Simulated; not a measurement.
Computed with DFT PBE, scalar-relativistic, plane waves, PAW. Cutoff 420 eV, Γ-centred meshes of about 0.25 Å⁻¹ or finer for metals and 0.3 Å⁻¹ for insulators (2π included), Gaussian smearing. No spin polarisation.

These are static total energies at zero pressure.

Two relaxed structures of Sc₂Al₃As₃:

A.

```
CELL_PARAMETERS angstrom
3.51448 2.02909 3.54601
-3.51448 2.02909 3.54601
0.00000 -4.05817 3.54601
ATOMIC_POSITIONS crystal
Sc 0.82702 0.82702 0.82702
Sc 0.17298 0.17298 0.17298
Al 0.28426 0.71574 0.50000
Al 0.71574 0.50000 0.28426
Al 0.50000 0.28426 0.71574
As 0.31934 0.68066 0.00000
As 0.68066 0.00000 0.31934
As 0.00000 0.31934 0.68066
```

B.

```
CELL_PARAMETERS angstrom
3.95855 0.00000 0.00000
0.00000 3.95855 0.00000
0.00000 0.00000 9.78854
ATOMIC_POSITIONS crystal
Sc 0.50000 0.50000 0.71939
Sc 0.50000 0.50000 0.28062
Al 0.00000 0.00000 0.00000
Al 0.00000 0.50000 0.50000
Al 0.50000 0.00000 0.50000
As 0.00000 0.00000 0.72329
As 0.00000 0.00000 0.27671
As 0.50000 0.50000 0.00000
```

Task: Which form is favoured at zero pressure, and by what margin per atom?

Result: They are level within the accuracy (under 1 meV/atom apart). A has space group R32 (No. 155), 19.0 Å³/atom and no gap on its mesh; B has space group P4/mmm (No. 123), 19.2 Å³/atom and no gap. Counting As atoms around Al and Sc (those within 1.25 times the shortest such distance or 1.15 times the sum of covalent radii, 1.27 where that leaves under three; the shortest distance is added where it exceeds 1.18 times the sum of covalent radii; a slash parts the counts of unlike sites), A has Sc 6, Al 4 and B has Sc 5, Al 4 from 2.9 Å/6. In A, Sc has 3 Al at 2.85 Å and 6 As at 2.90–2.94 Å; around Al lie 2 Al at 2.63 Å, 4 As at 2.71–2.79 Å and 2 Sc at 2.85 Å; around As lie 4 Al at 2.71–2.79 Å and 4 Sc at 2.90–2.94 Å. In B, around Sc lie 5 As at 2.75–2.80 Å and 4 Al at 2.92 Å; Al on a site of symmetry 4/mmm has 6 As at 2.71–2.80 Å; As on a site of symmetry 4mm has 1 Al at 2.71 Å, 4 Sc at 2.80 Å and 4 Al at 2.95 Å; 2 more sites not described. Both come from trial cells of a structure search, whose lowest cell (P-3m1, 20.2 Å³/atom) lies 130 meV/atom below the lower of the two.

For metals, differences of a few meV/atom aren't resolved. Trial moments fell under 0.15 μB along the way in R32 and P4/mmm; another start might hold them. Cells relaxed within their symmetry can be saddle points. Some structure types and database cells were kept out of the candidates from the start, so a known form may be missing.

Wall-clock times with 8 atoms in the input, where recorded: PBE single point (2 runs), 20 to 25 s each; PBE cell relaxation (3 runs), 2 to 2.6 min each. They ran on one thread of Arm Neoverse V1. Launch command: `dft run input.yaml --threads 1 --pin off --max-ram 2560MiB --backend cpu --events-out ev --progress --plain --runs-dir out`. The times give a sense of scale, and aren't a controlled comparison. The hosts were shared, and the program was a development build.
